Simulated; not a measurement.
input.yaml

```yaml
crystal:
  lattice:
    - [4.3942991671, 0.0, 0.0]
    - [-2.1971495836, 3.8055747106, 0.0]
    - [0.0, 0.0, 2.6937053894]
  atoms:
    - { symbol: Si, position: [0.0, 0.0, 0.0] }
    - { symbol: Si, position: [0.3333333333, 0.6666666667, 0.5] }
    - { symbol: Si, position: [0.6666666667, 0.3333333333, 0.5] }
hamiltonian:
  xc: pbesol
  pseudopotentials:
    kind: paw
    paw:
      Si: "pseudopotentials/Si.paw"
basis:
  ecutwfc: 420
  fft_grid_basis: typed
kpoints:
  mp_grid: { grid: [8, 8, 12], shift: [0, 0, 0] }
magnetization:
  spin_polarized: false
scf:
  occupations: { method: fermi_dirac, width: 0.1 }
relax:
  max_steps: 60
  f_tol: 0.01
  cell: {}
```

Output

```
Warning: the record states the generating functional pbe (its physics header spells it `PBE`), which answers neither for hamiltonian.xc's functional nor for the pbesol family's — results may be inconsistent (PPs are generated against a specific XC)
Engine: dft, aarch64-unknown-linux-gnu
Pseudopotentials: kind: paw
Pseudopotential: Si, paw, valence charge 4, recommended cutoff 420 eV (normal) 
Functional definition: PBEsol
  exchange = pbesol_x
  correlation = pbesol_c
Crystal: 3 atoms, lattice volume = 45.046 Å³
Basis set: ecut = 420 eV, 903 PW (Γ), exchange–correlation on 60×60×40 points (8 copies of the dense FFT grid, shifted against one another)
Bands: 10, of which v1, the nominal top of the filled ones, is band 6 counted from 1 (5 counted from 0)
Symmetry: 24 space group operations
Space group: P6/mmm (ITA 191), of the structure as read, at distance tolerance 3.6e-5 Å
k-points: 70 of 768
Non-local potential: Si, projectors of the file, l = 0: 2, l = 1: 2, l = 2: 2
PAW form: soft (Blöchl's): semilocal exchange-correlation on the pseudo side does not see the compensation charge
PAW frozen core: Si, regenerated for the run's functional, and the local potential with it (the file was generated under x = pbe(κ = 0.804, μ = 0.2195149727645171), c = pbe(β = 0.06672455060314922))
PAW one-centre angular grid: Si, 110 points (default); XC on 64 Gauss nodes
Initial density: superposition of atomic densities (neutral atoms: chi_scale 0, normalization atom), corrected by the library's trained network
Initial wavefunctions: pseudopotential atomic-orbital guess
Functional: x = pbesol(κ = 0.804, μ = 0.12345679012345678), c = pbesol(β = 0.046)
SCF iter   1: F=—  HF=-1863.299807 eV  |F-HF|=—  |Δ(HF+E_count)|=         —  Δρ=1.87e-3  dr2=8.07e-4  ethr=1.77e-3  ⟨swp⟩=5.3  Hψ=4911  notcnv=0
SCF iter   2: F=—  HF=-1863.300039 eV  |F-HF|=—  |Δ(HF+E_count)|=   2.32e-4  Δρ=1.08e-3  dr2=2.72e-4  ethr=6.72e-6  ⟨swp⟩=1.9  Hψ=1384  notcnv=0
SCF iter   3: F=—  HF=-1863.300077 eV  |F-HF|=—  |Δ(HF+E_count)|=   3.79e-5  Δρ=1.00e-4  dr2=1.25e-5  ethr=2.27e-6  ⟨swp⟩=1.7  Hψ=971  notcnv=0
SCF iter   4: F=—  HF=-1863.300073 eV  |F-HF|=—  |Δ(HF+E_count)|=   4.19e-6  Δρ=3.47e-5  dr2=4.29e-7  ethr=1.04e-7  ⟨swp⟩=2.2  Hψ=1051  notcnv=0
iter 5 did not close the SCF: its close was put off for the readings that it lacked (scf_convergence_deferred on its scf_iter line)
SCF iter   5: F=-1863.300073 eV  HF=-1863.300073 eV  |F-HF|=1.74e-8  |Δ(HF+E_count)|=   1.42e-7  Δρ=8.27e-6  dr2=1.02e-8  ethr=3.57e-9  ⟨swp⟩=2.5  Hψ=1117  notcnv=0
SCF iter   6: F=-1863.300073 eV  HF=-1863.300073 eV  |F-HF|=3.48e-10  |Δ(HF+E_count)|=   1.88e-8  Δρ=1.29e-6  dr2=3.75e-10  ethr=8.54e-11  ⟨swp⟩=1.6  Hψ=2197  notcnv=0
SCF 1 converged in 6 iterations: F = -1863.300073 eV  dr2 = 3.75e-10
relax step   1: F+E_penalty+E_count = -1863.30007316 eV  Δ(F+E_penalty+E_count) = +0.000e0 eV  max|allowed force component| = 3.855e-17 eV/Å  Δτ_max = 0.0000 Å  P = -4.023 GPa  Ω = 45.046 Å³  (6 SCF iters, dr2 threshold 1.00e-7 eV, accepted)
...
iter 1 solved again at ethr=8.66e-9 eV; its pass at ethr=3.10e-3 eV (dr2=1.04e-6 eV) is discarded
SCF iter   1: F=—  HF=-1863.371907 eV  |F-HF|=—  |Δ(HF+E_count)|=         —  Δρ=2.58e-6  dr2=6.20e-9  ethr=8.66e-9  ⟨swp⟩=3.1  Hψ=7121  notcnv=0
SCF iter   2: F=—  HF=-1863.371893 eV  |F-HF|=—  |Δ(HF+E_count)|=   1.44e-5  Δρ=1.10e-6  dr2=1.01e-9  ethr=5.17e-11  ⟨swp⟩=2.1  Hψ=1169  notcnv=0
SCF iter   3: F=-1863.371893 eV  HF=-1863.371893 eV  |F-HF|=2.27e-12  |Δ(HF+E_count)|=  2.90e-10  Δρ=4.90e-7  dr2=1.92e-11  ethr=1.00e-12  ⟨swp⟩=4.5  Hψ=3505  notcnv=0
SCF 9 converged in 3 iterations: F = -1863.371893 eV  dr2 = 1.92e-11
relax step   9: F+E_penalty+E_count = -1863.37189299 eV  Δ(F+E_penalty+E_count) = -1.143e-6 eV  max|allowed force component| = 2.776e-17 eV/Å  Δτ_max = 0.0000 Å  P = -0.001 GPa  Ω = 43.292 Å³  stress off target by 1.11e-3 GPa  SCF on the basis re-selected at this cell (its energy is not comparable with the rows above)  (3 SCF iters)
basis re-selected at this cell: Δ(F+E_penalty+E_count) = -1.143e-6 eV, ΔP = +0.000 GPa vs the last step (what re-selecting the basis moved, of the pressure what is left beyond the Pulay correction that the steps carried, after the strain that the cell walked since its last selection, with what the two solves' SCF thresholds leave and, on support functions, any second-order correction that the steps lacked; it is no measure of the basis error at this ecutwfc). This SCF's stress stands 1.11e-3 GPa from its target on what of the cell is left free (relax.cell.stress_tol is 5.00e-2 GPa) and its largest allowed force component is 2.78e-17 eV/Å (relax.f_tol is 1.00e-2 eV/Å): within both
SCF converged after 3 iterations
Free energy (F): -1863.371893 eV
Harris-Foulkes:  -1863.371893 eV  (|F-HF|=2.27e-12)
Internal energy: -1863.330124 eV  (E = F + TS)
E sigma→0 (E₀):  -1863.351009 eV
Entropy (-TS):   -0.041769 eV (-13.923 meV/atom)
Fermi energy:    10.534890 eV
--- Per-component energies (eV) ---
  E_band       = 59.427126
  E_kinetic    = 123.762247
  E_local      = 6.186134  (includes V_loc(G=0)·N_el)
  E_nonlocal   = 76.654339
  E_hartree    = 1.538102
  E_xc         = -167.269863
  E_vxc        = -144.538024  (∫ρ·V_xc dr)
  E_paw        = -1495.008913  (= ΣΔE_a)
  E_vpaw       = -5.713795  (= ΣTr[D̂ρ^β])
  E_aug_tail   = 0.000022  (compensation charges beyond the density's cutoff)
  E_ewald      = -409.286875
  E_core_change = 0.094682  (= ΣΔE_core)
  E_smearing   = -0.041769  (= −TS)
  E_closure    = 0.000000  (closes the sum)
  Σ components = -1863.371893   (vs F -1863.371893, Δ=0.00e0)
--- Forces (eV/Å), atoms counted from 1 ---
  atom   1  Si    -0.00000000    -0.00000000     0.00000000
  atom   2  Si     0.00000000    -0.00000000     0.00000000
  atom   3  Si     0.00000000     0.00000000     0.00000000
  max |Σ_I F_I| component: 1.85e-17 eV/Å
--- Stress (GPa, compression-positive) ---
       -0.001112       0.000000       0.000000
        0.000000      -0.001112       0.000000
        0.000000       0.000000       0.000633
  P = ⅓ Tr σ = -0.0005 GPa (-0.005 kbar)
--- Band table (eV; the first three rows and the last of 70) ---
  k-point 0: bands = ["-3.7803", "5.2223", "5.4082", "6.1035", "6.1035", "6.1793", "6.1793", "16.7964", "18.1715", "21.4412"]
  k-point 1: bands = ["-3.6250", "5.3723", "5.5579", "6.2454", "6.2454", "6.3274", "6.3274", "14.2050", "20.5052", "21.2777"]
  k-point 2: bands = ["-3.1599", "5.8201", "6.0041", "6.6688", "6.6688", "6.7716", "6.7716", "11.2380", "18.5640", "19.4275"]
  k-point 69: bands = ["4.1717", "4.2101", "4.9559", "4.9942", "5.3704", "6.1300", "11.7955", "12.8604", "14.4759", "14.5475"]
--- Relaxed structure (7 steps of the walk, 7 accepted, 2 SCFs on fresh bases) ---
  F+E_penalty+E_count = -1863.37189299 eV   max|allowed force component| = 2.776e-17 eV/Å   (the final SCF, on the basis selected at the relaxed cell)
  cell:  # Å, volume = 43.2915 Å³
    - [4.430809810769279, 2.9107471963117236e-11, 0.0]
    - [-2.215404905409847, 3.8371938554489633, 0.0]
    - [0.0, 0.0, 2.5462787532126803]
  atoms:
    - { symbol: Si, position: [-2.2216751885953532e-35, -5.904281059609274e-35, 0.0] }
    - { symbol: Si, position: [0.33333333333333337, 0.6666666666666665, 0.49999999999999994] }
    - { symbol: Si, position: [0.6666666666666665, 0.33333333333333326, 0.49999999999999994] }
```

The PBEsol relaxation behind this (3 atoms in its input) took 10 s of wall time on 2 threads of Arm Neoverse V1. The host was shared, and the program was a development build.
